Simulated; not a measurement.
**Computed properties of NaTlS2 (ordering on zincblende)**

All numbers come from a PAW code. (Calculated; non-magnetic; the phase may be known or hypothetical.)

Structure: NaTlS2, ordered on the zincblende lattice (R3m) with 4 atoms a cell, at its r2SCAN minimum. The symmetry is R3m (No. 160, trigonal); a = 4.219 Å, c = 22.110 Å in the conventional setting, 28.41 Å³ an atom. Around Na lie 4 S at 2.63–2.85 Å; around Tl lie 4 S at 2.39–2.69 Å; around S lie 1 Tl at 2.39 Å and 3 Na at 2.63 Å; around S lie 3 Tl at 2.69 Å and 1 Na at 2.85 Å.

Band edges at fixed r2SCAN geometry:

| level | k mesh | gap (eV) | kind | edges | least direct gap (eV) |
| --- | --- | --- | --- | --- | --- |
| LDA | 8×8×8 | none (overlap 0.01) | – | – | – |
| PBE | 8×8×8 | none (overlap 0.01) | – | – | – |
| PBE+SOC | 8×8×8 | 0.01 | indirect | Γ–T (0.50) → Γ–T (0.30) | 0.06 |
| r2SCAN | 8×8×8 | 0 | – | – | – |

All runs use a smearing of 0.02 eV.
Wave cutoffs: 420 eV, 500 eV (r2SCAN).
Points off the special ones are mesh points or PBE's searched band edges, reused at the other levels.

With r2SCAN the gap closes, the bands meeting at Γ. The PBE+SOC gap is indirect, 0.01 eV (Γ–T (0.50 of the way from Γ) to Γ–T (0.30 of the way from Γ)), below the direct gap of 0.06 eV at Γ–T (0.30 of the way from Γ). (This is within a few times the smearing of 0.02 eV, so the filling near the edges can be smeared.) With so small a gap spin-orbit coupling can invert the bands, which the size of the gap doesn't show: the edges may have crossed and parted again.

The levels disagree on the kind of gap: indirect with PBE+SOC; zero gap with r2SCAN; no gap with LDA, PBE.

Only the levels marked +SOC include spin-orbit coupling.

Time and hardware: 6 timed runs behind this (inputs of 4 atoms) took 20 to 98 s of wall time each (median 61 s), on 2 threads of Arm Neoverse N1. Among them: LDA single point, 20 s; PBE band structure, 23 s; r2SCAN single point, 55 s; PBE relaxation, 66 s; r2SCAN relaxation, 98 s. Launch command: `dft run input.yaml --threads 2 --pin off --max-ram 2211MiB --backend cpu --events-out ev --progress --plain --runs-dir out`. Each time covers all that its run computed. The hosts were shared with other jobs. The program was a development build.
